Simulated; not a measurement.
Theory: DFT PBE, scalar-relativistic, plane waves, PAW. All cells share a 420 eV cutoff and Γ-centred k meshes spaced at most about 0.3 Å⁻¹ (about 0.25 or finer for metals, 2π included). Collinear spin in cells that started with moments and kept them past the coarse steps, no spin elsewhere.

All energies are static (0 K, no zero-point motion). All come from trial cells, and lower structures may exist.

Question: These unrelaxed guesses for CsReAs4 are each relaxed within their symmetry. Order them by the energy at which they end, lowest first.
A.

```
CELL_PARAMETERS angstrom
0.00000 4.26086 4.26086
4.26086 0.00000 4.26086
4.26086 4.26086 0.00000
ATOMIC_POSITIONS crystal
Cs 0.00000 0.00000 0.00000
Re 0.75000 0.75000 0.75000
As 0.87351 0.37550 0.37550
As 0.37550 0.37550 0.37550
As 0.37550 0.87351 0.37550
As 0.37550 0.37550 0.87351
```

B.

```
CELL_PARAMETERS angstrom
6.36312 0.00000 0.00000
-3.18156 5.51062 0.00000
0.00000 0.00000 4.79684
ATOMIC_POSITIONS crystal
Cs 0.00000 0.00000 0.00000
Re 0.33333 0.66667 0.00000
As 0.66667 0.33333 0.00000
As 0.01017 0.50508 0.50000
As 0.49492 0.50508 0.50000
As 0.49492 0.98984 0.50000
```

C.

```
CELL_PARAMETERS angstrom
3.06065 -5.06928 0.00000
3.06065 5.06928 0.00000
0.00000 0.00000 4.97017
ATOMIC_POSITIONS crystal
Cs 0.00000 0.00000 0.00000
Re 0.50000 0.50000 0.50000
As 0.67207 0.32793 0.00000
As 0.32793 0.67207 0.00000
As 0.50000 0.00000 0.50000
As 0.00000 0.50000 0.50000
```

Answer: B (ends in P-6m2, 0 meV/atom), C (ends in Cmmm, 215 meV/atom), A (ends in F-43m, 0.80 eV/atom). Even the lowest end lies +0.19 eV/atom against the elements.

These runs have no spin–orbit coupling, which can matter for Re. The magnetic state reached may not be the lowest. Cells relaxed within their symmetry can be saddle points. Some candidate types were left out of the draw beforehand, so a known form may be missing.

Time and hardware: 3 of the runs behind this (PBE cell relaxation; inputs of 6 atoms) took 1.7 to 4.2 min of wall time each, on one thread of Arm Neoverse V2. Launch command: `dft run input.yaml --threads 1 --pin off --max-ram 2560MiB --backend cpu --events-out ev --progress --plain --runs-dir out`. The hosts were shared with other jobs. The program was a development build.
